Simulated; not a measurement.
**Two states of MnGeF6**

```xyz
8
Lattice="2.5391 4.3931 -0.0954 -2.6120 4.4351 -0.0842 0.0145 -3.0331 4.7315" Properties=species:S:1:pos:R:3 pbc="T T T"
Ge   -0.0544    5.6857    4.4561
Mn   -0.0146    2.8320    2.2535
F    -0.9646    4.7030    1.1040
F    -1.0813    1.2374    1.1420
F     2.0850    2.8723    1.1106
F     0.9189    1.1016    3.5960
F     0.9427    4.6119    3.4557
F    -2.0987    2.9205    3.4098
```

Single point with PBE, with U_eff = 6.28 eV on Mn d (all-electron-ortho-atomic projectors). Cutoff 420 eV, PAW datasets, 4×4×4 (shifted by 0.5, 0, 0 steps) k mesh, fermi-dirac filling (width 0.1 eV).

State A: no moments (no spin polarisation). State B: Mn2 up (collinear spin).

**Question.** Compare the two self-consistent states.

**Answer.** State B is lower by 779.1 meV an atom at zero smearing; in free energy at this smearing B lies -770.4 meV an atom from A.

```tsv
state	free energy (meV/atom)	largest moment in a small sphere (μB)	net moment (μB/cell)	gap on mesh (eV)	pressure (GPa)	largest force (eV/Å)
A	770.4	0.00	0.00	metal	-15.1	2.89
B	0.0	4.39	5.00	2.74	-11.9	3.02
```

Origin: a cell with some sites substituted, so it need not be a known compound. Caveats: an odd or shifted mesh can miss the band edges, so this level's true gap may be smaller; atoms or cell far from equilibrium; odd electron count without spin polarisation, so a magnetic state may lie lower; the Fermi level lies in a narrow band between gaps, which spin or distortion may split; the k mesh is coarse if the cell is a metal.

Timing: of two timed runs behind this (inputs of 8 atoms), the shorter took 39 s of wall time and the longer 1.9 min, on one thread (processor not recorded). The program was a development build.
